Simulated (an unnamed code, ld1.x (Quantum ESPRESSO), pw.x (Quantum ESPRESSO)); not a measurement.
**Equation-of-state test of one TM potential (Pb (Z = 82))**

| Quantity | Value |
| --- | --- |
| Element | Pb (Z = 82) |
| Generator | ld1.x (Quantum ESPRESSO) 7.5 |
| Type | norm-conserving Troullier–Martins (Kleinman–Bylander form) |
| Functional | PBE |
| Relativity | scalar-relativistic |
| Frozen core | [Xe] 4f14 5d10 |
| Valence charge | 4 |
| Reference configuration | 6s2 6p2 |
| Partial waves | 6p (bound): rc 2.10 bohr; 6s (bound): rc 1.65 bohr |
| Local potential | the s channel |
| Core correction | Bessel-smoothed model core, default radius (core density twice the valence density) |

Atomic tests: cutoffs needed: 45 Ry and 90 Ry (the cutoffs (Ry, on a coarse ladder) from which the occupation-weighted sum of valence levels, in a spherical-Bessel basis at the reference potential, stays within 10 and 1 mRy of its value at 400 Ry); ghost test: no extra level below or beside the all-electron valence levels (p, s, d, f tested) (spherical-Bessel basis up to 400 Ry, 20 bohr box); largest excitation error: -607 meV (all-electron minus pseudo) for 6s1 6p0, out of 7 test configurations.

Crystal test: sc Pb in pw.x 7.5, no spin, 10³ k-points, Fermi–Dirac smearing 0.01 Ry, cutoffs 110/440 Ry. The reference is all-electron LAPW (unnamed code) with the same functional, mesh and smearing; V0 and B0 come from Birch–Murnaghan fits to the pressures at five volumes. Errors are pseudo minus all-electron; Δ is the rms difference of the E(V) curves that follow from these fits, minima aligned, over ±6 % about the mean V0. Mesh and smearing are coarse, so the numbers serve the comparison and aren't converged zero-temperature values; the lattice is a test structure that the element need not adopt.

```json
{"V (Å³/atom)": "32.825", "P all-electron (GPa)": "1.89", "P pseudo (GPa)": "-9.60"}
{"V (Å³/atom)": "33.689", "P all-electron (GPa)": "0.81", "P pseudo (GPa)": "-9.64"}
{"V (Å³/atom)": "34.553", "P all-electron (GPa)": "-0.11", "P pseudo (GPa)": "-9.65"}
{"V (Å³/atom)": "35.417", "P all-electron (GPa)": "-0.91", "P pseudo (GPa)": "-9.62"}
{"V (Å³/atom)": "36.281", "P all-electron (GPa)": "-1.60", "P pseudo (GPa)": "-9.58"}
```

All-electron: a0 = 3.254 Å (V0 = 34.44 Å³/atom), B0 = 34.9 GPa.

Pseudopotential: mean pressure error (GPa): -9.63. The pressure does not cross zero within the volumes sampled, so no fit is given. This is a poor potential for the solid. The pseudo pressure rises with volume over part of the range, a mechanical instability.

**Question.** At the middle volume, how do free energy and pressure move when the wave cutoff is lowered (ecutrho kept at four times it)?

**Answer.**

| cutoff (Ry) | shift of F (meV/atom) | shift of P (GPa) |
| --- | --- | --- |
| 50 | +50.3 | -0.96 |
| 66 | +19.0 | -0.01 |
| 88 | +3.9 | -0.16 |

The run at the middle volume (56 k-points, 6 iterations) took about 45 s on one core of a shared host (Neoverse-N1, 64 threads, 498 GiB, load 35).
